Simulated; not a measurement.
An ordered 4-atom cell of TlYS2 on the rocksalt lattice (R-3m) (r2SCAN geometry), in the program:

```
Tl Y S
1.0
     2.01021    1.16059    7.49849
    -2.01021    1.16059    7.49849
     0.00000   -2.32119    7.49849
Tl Y S
1 1 2
Cartesian
  2.0102 1.1606 7.4985
  0.0000 0.0000 11.2477
  0.0000 0.0000 5.2363
  0.0000 0.0000 17.2592
```

G0W0@PBE with 394 empty bands, a screening cutoff of 140 eV and a 4×4×4 mesh (PAW, contour deformation) gives 2.190 eV over the mesh points, from a PBE gap of 1.507 eV; it sums over 412 bands with 399 plane waves in the screening and a wave cutoff of 420 eV. No extrapolation in bands, cutoff or mesh was made for G0W0. The cell comes from a prototype generator: it can be a known phase or a hypothetical one. Spin polarisation is off.

Question: Another run gave a Kohn-Sham gap of 1.507 eV and a G0W0 gap of 2.262 eV, summing over 743 bands with 737 plane waves in the screening and a wave cutoff of 420 eV. What was changed?

Answer: Empty bands 725, screening cutoff 210 eV. The counts of bands and plane waves show it.

Question: Estimate the gap with starting point LDA.

Answer: 2.178 eV (-0.012 eV), from a Kohn-Sham gap of 1.355 eV.

Question: Estimate the gap with empty bands 170, screening cutoff 80 eV.

Answer: 2.043 eV (-0.147 eV), from a Kohn-Sham gap of 1.507 eV.

Question: Estimate the gap with starting point HSE06.

Answer: 2.488 eV (+0.298 eV), from a Kohn-Sham gap of 2.068 eV.

Spin-orbit coupling is left out; in compounds of Pb, Bi, Tl or Hg it can lower a gap by up to about 1 eV, split its edges or invert the bands.

With a shallow d shell on the cation, G0W0 converges slowly in bands and cutoff, so these values are in doubt.

Time and hardware: 5 timed runs behind this (inputs of 4 atoms) took 2 to 28 min of wall time each (median 7.6 min), on 2 threads of Arm Neoverse V1. Launch command: `dft run input.yaml --threads 2 --pin off --max-ram 3686MiB --backend cpu --events-out ev --progress --plain --runs-dir out`. The hosts were shared, and the program was a development build.
